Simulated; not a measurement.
Input

```yaml
crystal:
  lattice:
    - [5.5617097157, 0.0, 0.0]
    - [-2.7808548579, 4.8165819023, 0.0]
    - [0.0, 0.0, 3.3786890005]
  atoms:
    - { symbol: Pb, position: [1.0, 1.0, 0.0] }
    - { symbol: Pb, position: [0.3333333333, 0.6666666667, 0.5] }
    - { symbol: Pb, position: [0.6666666667, 0.3333333333, 0.5] }
hamiltonian:
  xc: pbesol
  pseudopotentials:
    kind: paw
    paw:
      Pb: "pseudopotentials/Pb.paw"
basis:
  ecutwfc: 420
  fft_grid_basis: typed
kpoints:
  mp_grid: { grid: [9, 9, 12], shift: [0, 0, 0] }
magnetization:
  spin_polarized: false
scf:
  occupations: { method: fermi_dirac, width: 0.1 }
output:
  write_density: true
  write_potential: true
  elf: true
  volumetric_format: npy
```

Terminal output

```
Warning: the record states the generating functional pbe (its physics header spells it `PBE`), which answers neither for hamiltonian.xc's functional nor for the pbesol family's — results may be inconsistent (PPs are generated against a specific XC)
Engine: dft, aarch64-unknown-linux-gnu
Pseudopotentials: kind: paw
Pseudopotential: Pb, paw, valence charge 14, recommended cutoff 420 eV (normal) 
Functional definition: PBEsol
  exchange = pbesol_x
  correlation = pbesol_c
Crystal: 3 atoms, lattice volume = 90.510 Å³
Basis set: ecut = 420 eV, 1763 PW (Γ)
Bands: 26, of which v1, the nominal top of the filled ones, is band 21 counted from 1 (20 counted from 0)
Symmetry: 24 space group operations
Space group: P6/mmm (ITA 191), of the structure as read, at distance tolerance 4.5e-5 Å
k-points: 84 of 972
Non-local potential: Pb, projectors of the file, l = 0: 2, l = 1: 2, l = 2: 2, l = 3: 2
PAW form: soft (Blöchl's): semilocal exchange-correlation on the pseudo side does not see the compensation charge
PAW frozen core: Pb, regenerated for the run's functional, and the local potential with it (the file was generated under x = pbe(κ = 0.804, μ = 0.2195149727645171), c = pbe(β = 0.06672455060314922))
PAW one-centre angular grid: Pb, 590 points (default); XC on 64 Gauss nodes
Initial density: superposition of atomic densities (neutral atoms: chi_scale 0, normalization atom), corrected by the library's trained network
Initial wavefunctions: pseudopotential atomic-orbital guess
Functional: x = pbesol(κ = 0.804, μ = 0.12345679012345678), c = pbesol(β = 0.046)
SCF iter   1: F=—  HF=-35264.710516 eV  |F-HF|=—  |Δ(HF+E_count)|=         —  Δρ=1.96e-3  dr2=4.19e-3  ethr=1.77e-3  ⟨swp⟩=7.3  Hψ=10766  notcnv=0
SCF iter   2: F=—  HF=-35264.706940 eV  |F-HF|=—  |Δ(HF+E_count)|=   3.58e-3  Δρ=1.23e-3  dr2=1.79e-3  ethr=9.98e-6  ⟨swp⟩=2.6  Hψ=4605  notcnv=0
SCF iter   3: F=—  HF=-35264.706343 eV  |F-HF|=—  |Δ(HF+E_count)|=   5.96e-4  Δρ=5.14e-4  dr2=1.52e-4  ethr=4.25e-6  ⟨swp⟩=2.0  Hψ=3953  notcnv=0
SCF iter   4: F=—  HF=-35264.706309 eV  |F-HF|=—  |Δ(HF+E_count)|=   3.49e-5  Δρ=2.08e-4  dr2=4.26e-5  ethr=3.62e-7  ⟨swp⟩=2.0  Hψ=3953  notcnv=0
SCF iter   5: F=—  HF=-35264.706295 eV  |F-HF|=—  |Δ(HF+E_count)|=   1.34e-5  Δρ=1.11e-4  dr2=1.10e-5  ethr=1.01e-7  ⟨swp⟩=2.0  Hψ=3936  notcnv=0
SCF iter   6: F=—  HF=-35264.706291 eV  |F-HF|=—  |Δ(HF+E_count)|=   4.17e-6  Δρ=3.40e-5  dr2=9.44e-7  ethr=2.61e-8  ⟨swp⟩=2.6  Hψ=3944  notcnv=0
SCF iter   7: F=-35264.706290 eV  HF=-35264.706291 eV  |F-HF|=2.38e-8  |Δ(HF+E_count)|=   4.02e-7  Δρ=5.76e-6  dr2=2.81e-8  ethr=2.38e-10  ⟨swp⟩=3.5  Hψ=8309  notcnv=0
SCF 1 converged in 7 iterations: F = -35264.706290 eV  dr2 = 2.81e-8
SCF converged after 7 iterations
Free energy (F): -35264.706290 eV
Harris-Foulkes:  -35264.706291 eV  (|F-HF|=2.38e-8)
Internal energy: -35264.651759 eV  (E = F + TS)
E sigma→0 (E₀):  -35264.679025 eV
Entropy (-TS):   -0.054532 eV (-18.177 meV/atom)
Fermi energy:    10.846820 eV
--- Per-component energies (eV) ---
  E_band       = -113.666163
  E_kinetic    = 868.068799
  E_local      = -3052.452039  (includes V_loc(G=0)·N_el)
  E_nonlocal   = 1055.076908
  E_hartree    = 1210.739309
  E_xc         = -657.158308
  E_vxc        = -398.470559  (∫ρ·V_xc dr)
  E_paw        = -30767.669498  (= ΣΔE_a)
  E_vpaw       = -1007.379032  (= ΣTr[D̂ρ^β])
  E_aug_tail   = 0.000147  (compensation charges beyond the density's cutoff)
  E_ewald      = -3921.443426
  E_core_change = 0.186350  (= ΣΔE_core)
  E_smearing   = -0.054532  (= −TS)
  E_closure    = 0.000000  (closes the sum)
  Σ components = -35264.706290   (vs F -35264.706290, Δ=0.00e0)
--- Band table (eV; the first three rows and the last of 84) ---
  k-point 0: bands = ["-6.3902", "-6.2602", "-6.1937", "-6.1937", "-6.1283", "-6.1283", "-6.0994", "-6.0994", "-6.0917", "-5.9849", "-5.9849", "-5.9595", "-5.9595", "-5.8490", "-5.8490", "-0.9703", "3.3862", "3.8259", "8.6675", "8.6675", "8.7851", "8.7851", "13.7644", "17.7444", "18.6040", "18.6040"]
  k-point 1: bands = ["-6.3661", "-6.2404", "-6.1983", "-6.1983", "-6.1431", "-6.1431", "-6.1002", "-6.1002", "-6.0669", "-5.9868", "-5.9868", "-5.9529", "-5.9529", "-5.8559", "-5.8559", "-0.8755", "3.4349", "3.9049", "8.7555", "8.7555", "8.8921", "8.8921", "12.8139", "17.5331", "17.7206", "18.4154"]
  k-point 2: bands = ["-6.3000", "-6.2129", "-6.2129", "-6.1870", "-6.1791", "-6.1791", "-6.1009", "-6.1009", "-5.9989", "-5.9913", "-5.9913", "-5.9413", "-5.9413", "-5.8726", "-5.8726", "-0.5911", "3.5642", "4.1407", "9.0104", "9.0104", "9.2091", "9.2091", "11.1789", "15.5869", "15.8437", "17.6543"]
  k-point 83: bands = ["-6.2589", "-6.2589", "-6.2329", "-6.1972", "-6.1907", "-6.1907", "-6.0856", "-6.0856", "-6.0361", "-6.0361", "-5.9704", "-5.9594", "-5.7828", "-5.7594", "-5.7594", "3.3362", "3.3362", "3.4956", "6.9530", "7.8292", "7.8292", "12.3659", "13.0136", "13.0136", "13.5900", "13.5900"]
```

Run time: the run behind this (3 atoms in its input) took 7.4 s of wall time on 2 threads of Arm Neoverse V1. The host was shared, and the program was a development build.
